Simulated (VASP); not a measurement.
Here is a VASP 6.6.1 calculation.

File INCAR:

```
SYSTEM = TaTeSe
ALGO = Normal
DIPOL = 0.5 0.5 0.500
EDIFF = 1E-6
ENCUT = 520
GGA = PE
IDIPOL = 3
ISIF = 2
ISMEAR = 0
IVDW = 12
LASPH = .TRUE.
LCHARG = .FALSE.
LDIPOL = .TRUE.
LREAL = .FALSE.
LWAVE = .FALSE.
NBANDS = 18
NELM = 60
PREC = Accurate
SIGMA = 0.1
```

Contents of KPOINTS:

```
k-points
0
G
  6 6 1
  0 0 0
```

The input POSCAR:

```
TaTeSe
1.0
    4.0520112000      0.0000000000      0.0000000000
   -2.0260056000      3.5091446356      0.0000000000
    0.0000000000      0.0000000000     32.0000000000
Ta Se Te
1 1 1
Direct
    0.0000000000      0.0000000000      0.5000000000
    0.3333333333      0.6666666667      0.5536993456
    0.6666666667      0.3333333333      0.4463006544
```

Potentials or basis: VASP PAW PBE potentials, release 64 (Ta_pv, Se, Te).

The run is started by

```bash
$ cat potpaw_PBE.64/Ta_pv/POTCAR potpaw_PBE.64/Se/POTCAR potpaw_PBE.64/Te/POTCAR > POTCAR
$ mpirun -np 1 vasp_std > vasp.out
```

Question: Predict the dispersion energy per atom.

Answer: -0.261 eV.

Question: What does it give for the band gap on the k mesh?

Answer: None (metal or under the smearing width).

Question: What does it give for the largest force?

Answer: 2.338 eV/Å.

Forces in eV/Å, atoms in the order of the input:
```
Ta   0.000  0.000  1.566
Se   0.000  0.000 -2.338
Te   0.000  0.000  0.772
```

The run has no spin-orbit coupling, so splittings on Ta, Te are missing.

Run time: the PBE+D3(BJ) single point behind this (3 atoms in its input) needed 3.1 min of wall time on one MPI rank of Intel Xeon Platinum 8488C (Sapphire Rapids). The host was shared, so the time is rough.
